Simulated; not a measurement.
An ordered 4-atom cell of TlSbTe2 on the rocksalt lattice (R-3m) was relaxed with 5 functionals in a plane-wave code, cell and atoms free, the symmetry of the start kept (meshes: PBE 6×6×6, r2SCAN 6×6×6, PBEsol 6×6×6, LDA 6×6×6, HSE06 4×4×4). The structure was generated, not taken from experiment, and needn't be the ground state; spin polarisation is off.

The r2SCAN result:
```xyz
4
Lattice="2.2346 1.2901 7.9032 -2.2346 1.2901 7.9032 0.0000 -2.5802 7.9032" Properties=species:S:1:pos:R:3 pbc="T T T"
Tl    2.2346    1.2901    7.9032
Sb    0.0000    0.0000   11.8548
Te    0.0000    0.0000    5.6714
Te    0.0000    0.0000   18.0381
```

It is trigonal, R-3m (No. 166); a = 4.469 Å, c = 23.710 Å in the conventional setting, 34.18 Å³ an atom. Tl has 6 Te at 3.41 Å; Sb has 6 Te at 3.10 Å; Te has 3 Sb at 3.10 Å and 3 Tl at 3.41 Å.

(1) Order the functionals by the relaxed volume, smallest first.
A. PBE
B. LDA
C. r2SCAN
D. PBEsol
E. HSE06

(2) What lattice does LDA give?

(3) How does the cell change with PBE?

(4) Held at the r2SCAN cell, what mean stress do LDA and PBE find, and does its sign point to their own minimum?

Answers

(1) B (31.29 Å³/atom), D (32.34 Å³/atom), E (33.77 Å³/atom), C (34.18 Å³/atom), A (34.77 Å³/atom).

(2) a = 4.388 Å, c = 22.517 Å; the volume differs by -8.5 % from r2SCAN's. Tl has 6 Te at 3.26 Å; Sb has 6 Te at 3.05 Å; Te has 3 Sb at 3.05 Å and 3 Tl at 3.26 Å.

(3) a = 4.503 Å, c = 23.766 Å; the volume differs by +1.8 % from r2SCAN's. Tl is surrounded by 6 Te at 3.43 Å; Sb is surrounded by 6 Te at 3.12 Å; Te is surrounded by 3 Sb at 3.12 Å and 3 Tl at 3.43 Å.

(4) Yes. LDA -2.88 GPa, and its relaxed volume is -8.5 % from r2SCAN's; PBE +0.60 GPa, and its relaxed volume is +1.8 % from r2SCAN's. Compression counts positive, so a positive stress asks for a larger cell.

Wall time of the runs with 4 atoms in the input: LDA single point, 10 s; PBE band structure, 18 s; LDA relaxation, 39 s; PBEsol relaxation, 47 s; PBE relaxation, 63 s; r2SCAN relaxation, 77 s; HSE06 relaxation, 8.7 min. They ran on 2 threads of Intel Xeon at 2.7 GHz. Launch command: `dft run input.yaml --threads 2 --pin off --max-ram 2211MiB --backend cpu --events-out ev --progress --plain --runs-dir out`. This isn't a like-for-like benchmark. The hosts were shared, so the times are rough. The program was a development build.
